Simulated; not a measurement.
## Mg started on a Be site next to a Be vacancy in zincblende BeS, 63 atoms, charge +1

Method: DFT, PBEsol, PAW, plane waves.

Command:

```sh
dft run in.yaml --threads 7 --pin off --max-ram 13300MiB --runs-dir r --events-out ev --progress --plain
```

The input less its lattice and atoms (starting moments on atoms near the defect: 1 μB in all):

```yaml
crystal:
  symmetry: { detect: false }
kpoints:
  mp_grid: { grid: [1, 1, 1], shift: [0.25, 0.25, 0.25] }
hamiltonian:
  xc: pbesol
total_charge: 1
magnetization:
  spin_polarized: true
scf:
  occupations: { method: fermi_dirac, width: 0.01 }
relax:
  f_tol: 0.03
  max_steps: 80
  escape_saddle: false
  adjacent_minimum: "off"
output:
  forces: true
  eigenvalues: true
  populations: true
  charged_corrections: { epsilon: 7.1 }
```

Start:

```xyz
63
Lattice="9.6760 0.0000 0.0000 0.0000 9.6760 0.0000 0.0000 0.0000 9.6760" Properties=species:S:1:pos:R:3 pbc="T T T"
Be    0.0189    0.0171    0.0166
Be    0.0407    0.0015    4.8287
Be    0.0240    4.8420    0.0211
Be    0.0044    4.8242    4.8410
Be    4.8590    0.0093    9.6488
Be    4.8645    0.0206    4.8273
Be    4.8061    4.8210    0.0190
Be    2.4046    2.4458    0.0107
Be    2.4433    7.2519    9.6724
Be    2.4529    7.2785    4.8446
Be    7.2698    2.4005    0.0080
Be    7.3020    2.4062    4.8403
Be    7.2469    7.2520    0.0072
Be    7.2466    7.2332    4.8218
Be    2.3980    9.6741    2.3891
Be    2.4206    9.6202    7.2620
Be    2.4361    4.8238    2.4309
Be    2.4147    4.8875    7.2640
Be    7.2770    0.0243    2.4365
Be    7.2646    0.0237    7.2565
Be    7.2248    4.8483    2.4637
Be    7.2309    4.8373    7.2567
Be    9.6567    2.4341    2.3719
Be    9.6677    2.4221    7.2769
Be    0.0131    7.2589    2.3982
Be    0.0243    7.2716    7.2422
Be    4.8381    2.4444    2.4323
Be    4.8080    2.4392    7.2848
Be    4.8237    7.2472    2.4203
Be    4.8261    7.2574    7.2531
Mg    4.8462    4.8113    4.8356
S     1.1971    1.2165    1.2161
S     1.2068    1.2069    6.0232
S     1.1851    6.0319    1.2016
S     1.1689    6.0414    6.0558
S     5.9921    1.2082    1.2174
S     6.0465    1.2315    6.0518
S     6.0739    6.0321    1.2398
S     6.0568    6.0473    6.0263
S     3.6401    3.6136    1.2021
S     3.6239    3.6198    6.0299
S     3.6416    8.4747    1.1837
S     3.6207    8.4843    6.0551
S     8.4803    3.6132    1.2098
S     8.4550    3.6511    6.0486
S     8.4796    8.5020    1.2194
S     8.4596    8.4717    6.0315
S     3.6205    1.2034    3.6394
S     3.6294    1.2328    8.4834
S     3.6316    6.0284    3.6346
S     3.6367    6.0275    8.4831
S     8.4455    1.2298    3.6726
S     8.4520    1.2148    8.4358
S     8.4594    6.0160    3.6386
S     8.4439    6.0196    8.4472
S     1.2099    3.6072    3.6367
S     1.2303    3.6083    8.4869
S     1.2046    8.4993    3.6113
S     1.2216    8.4211    8.4937
S     6.0640    3.6177    3.6340
S     6.0543    3.6384    8.4504
S     6.0558    8.4874    3.6496
S     6.0319    8.4800    8.4552
```

Steps:

```json
{"step": "start", "energy less the first (eV)": "0.000", "largest force component (eV/Å)": "2.840"}
{"step": "1", "energy less the first (eV)": "-2.037", "largest force component (eV/Å)": "1.093"}
{"step": "2", "energy less the first (eV)": "-2.551", "largest force component (eV/Å)": "0.296"}
{"step": "3", "energy less the first (eV)": "-2.610", "largest force component (eV/Å)": "0.091"}
{"step": "4", "energy less the first (eV)": "-2.615", "largest force component (eV/Å)": "0.035"}
{"step": "5", "energy less the first (eV)": "-2.616", "largest force component (eV/Å)": "0.024"}
```

A structure on the way, about -2.55 eV from the start:

```
Be Mg S
1.0
     9.67599    0.00000    0.00000
     0.00000    9.67599    0.00000
     0.00000    0.00000    9.67599
Be Mg S
30 1 32
Cartesian
  0.0101 0.0082 0.0072
  0.0557 0.0455 4.8289
  0.0025 4.8490 0.0044
  0.0140 4.8268 4.8504
  4.8494 0.0033 9.6705
  4.8409 0.0204 4.8424
  4.8316 4.8330 0.0012
  2.4142 2.4235 0.0033
  2.4383 7.2612 9.6643
  2.3902 7.2995 4.8391
  7.2594 2.4329 9.6659
  7.3067 2.3747 4.8405
  7.2595 7.2594 0.0040
  7.2904 7.2873 4.8583
  2.4053 0.0029 2.4049
  2.4517 0.0059 7.2516
  2.3975 4.8272 2.3986
  2.4103 4.8282 7.2794
  7.2700 0.0044 2.4298
  7.2647 0.0162 7.2481
  7.2759 4.8441 2.4035
  7.2761 4.8424 7.2961
  9.6699 2.4190 2.3954
  0.0126 2.4506 7.2579
  0.0030 7.2671 2.4179
  0.0128 7.2625 7.2482
  4.8318 2.4001 2.3888
  4.8055 2.4127 7.2873
  4.8334 7.2852 2.3926
  4.8443 7.2840 7.2894
  4.7603 4.7491 4.8958
  1.2066 1.2112 1.2043
  1.2304 1.2287 6.0878
  1.1830 6.0598 1.1946
  1.2151 6.0474 6.0552
  6.0590 1.1829 1.1948
  6.0431 1.2204 6.0572
  6.0484 6.0492 1.2172
  6.1507 6.1534 6.1583
  3.6288 3.6313 1.2091
  3.3636 3.3752 6.1856
  3.6293 8.4779 1.1882
  3.6354 8.4646 6.0519
  8.4738 3.6284 1.1885
  8.4620 3.6368 6.0550
  8.4681 8.4729 1.2110
  8.5128 8.5111 6.0530
  3.6442 1.1569 3.5729
  3.6223 1.1930 8.4988
  3.5032 6.1567 3.5222
  3.6340 6.0496 8.4771
  8.4899 1.1950 3.6285
  8.4773 1.2062 8.4633
  8.4694 6.0513 3.6260
  8.4834 6.0583 8.4858
  1.1563 3.6405 3.5756
  1.1948 3.6257 8.4990
  1.1961 8.4876 3.6226
  1.2076 8.4718 8.4677
  6.1618 3.4980 3.5185
  6.0470 3.6311 8.4767
  6.0519 8.4684 3.6270
  6.0605 8.4874 8.4834
```

End:

```
Be Mg S
1.0
     9.67599    0.00000    0.00000
     0.00000    9.67599    0.00000
     0.00000    0.00000    9.67599
Be Mg S
30 1 32
Direct
  0.00111 0.00122 0.99977
  0.00619 0.00624 0.49772
  0.99851 0.50335 0.00164
  0.00177 0.49932 0.50073
  0.50334 0.99862 0.00157
  0.49937 0.00189 0.50073
  0.50003 0.50007 0.99942
  0.24971 0.24983 0.00280
  0.25248 0.74891 0.99726
  0.24649 0.75419 0.49988
  0.74887 0.25254 0.99734
  0.75421 0.24649 0.49999
  0.75101 0.75108 0.00047
  0.75419 0.75420 0.50163
  0.25022 0.99978 0.24779
  0.25525 0.00043 0.75272
  0.24768 0.50063 0.24647
  0.24735 0.49393 0.75245
  0.75234 0.00073 0.25080
  0.75056 0.00169 0.74887
  0.75207 0.50093 0.24804
  0.75262 0.50195 0.75264
  0.99976 0.25030 0.24786
  0.00031 0.25533 0.75280
  0.00064 0.75232 0.25074
  0.00160 0.75060 0.74882
  0.50059 0.24779 0.24655
  0.49396 0.24748 0.75245
  0.50092 0.75213 0.24794
  0.50195 0.75271 0.75260
  0.48582 0.48584 0.51050
  0.12471 0.12480 0.12496
  0.12703 0.12719 0.63584
  0.12268 0.62864 0.12276
  0.12640 0.62429 0.62543
  0.62857 0.12279 0.12284
  0.62426 0.12646 0.62545
  0.62547 0.62546 0.12491
  0.63605 0.63608 0.63488
  0.37594 0.37600 0.12506
  0.33714 0.33712 0.63840
  0.37601 0.87429 0.12190
  0.37606 0.87549 0.62561
  0.87425 0.37602 0.12198
  0.87543 0.37618 0.62564
  0.87607 0.87613 0.12499
  0.88075 0.88086 0.62531
  0.37977 0.11826 0.36639
  0.37548 0.12167 0.88221
  0.36249 0.63673 0.36426
  0.37595 0.62321 0.87311
  0.87857 0.12464 0.37524
  0.87541 0.12518 0.87504
  0.87556 0.62659 0.37426
  0.87706 0.62742 0.87636
  0.11826 0.37984 0.36638
  0.12153 0.37553 0.88226
  0.12451 0.87870 0.37519
  0.12510 0.87548 0.87500
  0.63672 0.36248 0.36433
  0.62321 0.37599 0.87316
  0.62660 0.87561 0.37428
  0.62736 0.87717 0.87638
```

Self-consistency was reached.

Time: 110 s of wall time on 7 threads of a Neoverse-V2 processor, on a host shared with other runs; peak host memory 2.3 GiB.

Task: How much energy did the relaxation gain, and which atom moved most?

Result: 2.62 eV in 5 steps, from a start with small random displacements; atom 41 (S) moved 0.53 Å, the median atom 0.05 Å (drift of the whole cell removed).

The moment started at 1 μB and ended at 1.0 μB; no other spin state is shown. The program warned that the state may not be the lowest. The one k point has no symmetry partners, which can distort the end along one axis.
